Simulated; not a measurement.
MoSe2, 3R-MoS2 type, relaxed with r2SCAN+rVV10, was run in a plane-wave code under altered settings. All numbers are computed, without spin polarisation but where a row says otherwise.

```
Mo Se
1.0
     1.65416    0.95503    6.53312
    -1.65416    0.95503    6.53312
     0.00000   -1.91005    6.53312
Mo Se
1 2
Direct
  0.99998 0.99998 0.99998
  0.41783 0.41783 0.41783
  0.24886 0.24886 0.24886
```

The base run's other keys:
```yaml
kpoints:
  mp_grid: { grid: [4, 4, 4] }
hamiltonian:
  xc: hse06
scf:
  occupations: { method: fixed }
  n_extra_bands: 4
```

It takes 22 iterations with 1239 plane waves at 420 eV and 13 k points, and leaves a mean stress of -2.14 GPa. The gap over this mesh is 1.656 eV.

Outcomes, with energy and stress as changes against the base:

| setting | outcome | ΔF (meV/atom) | Δ mean stress (GPa) | gap on the mesh (eV) | iterations |
| --- | --- | --- | --- | --- | --- |
| PBE hybrid, exx coeff 0.3, omega 0.3 1/Å | converged | – | -0.4 | 1.576 | 24 |
| PBE hybrid, exx coeff 0.5, omega 0.1 1/Å | converged | – | -4.7 | 2.786 | 29 |
| PBE hybrid, exx coeff 1.5, unscreened | refused | – | – | – | – |
| PBE hybrid, exx coeff 0.75, unscreened | converged | – | -8.3 | 4.832 | 33 |
| scf.occupations: fermi_dirac 0.05 | converged | 0.0 | 0.0 | 1.656 | 22 |

A dash marks a value that wasn't obtained or can't be compared. Stress is positive in compression.

- PBE hybrid, exx coeff 0.3, omega 0.3 1/Å. That is 30 % exact exchange, screened with ω = 0.3 1/Å, against HSE06's 25 % screened at 0.208 1/Å. The mean stress moves by -0.4 GPa and the gap on the mesh by -0.079 eV (to 1.576). Totals of different functionals aren't comparable.
- PBE hybrid, exx coeff 0.5, omega 0.1 1/Å. That is 50 % exact exchange, screened with ω = 0.1 1/Å, against HSE06's 25 % screened at 0.208 1/Å. The mean stress moves by -4.7 GPa and the gap on the mesh by +1.131 eV (to 2.786). Totals of different functionals aren't comparable. The program warns that on this mesh the truncation of the exchange isn't bounded, so part of the change can be an error of the mesh.
- PBE hybrid, exx coeff 1.5, unscreened. It is rejected at once. Error: invalid value for `hamiltonian.xc.exx.coeff`: must be finite and in (0, 1]; got 1.5
- PBE hybrid, exx coeff 0.75, unscreened. That is 75 % exact exchange, at all ranges, against HSE06's 25 % screened at 0.208 1/Å. The mean stress moves by -8.3 GPa and the gap on the mesh by +3.177 eV (to 4.832). Totals of different functionals aren't comparable.

Within 1 meV an atom, 0.1 GPa and 0.005 eV of the base stay: scf.occupations: fermi_dirac 0.05.

Spin-orbit coupling is left out.

The stress of a hybrid is loosely converged in these runs.

Cost: 5 of the runs behind this (inputs of 3 atoms) needed 28 to 36 s of wall time each (median 29 s), on 4 threads (processor not recorded). For example: HSE06 single point, 28 s. Launch command: `dft run input.yaml --threads 4 --pin off --max-ram 3686MiB --backend cpu --events-out ev --progress --plain --runs-dir out`. The program was a development build.
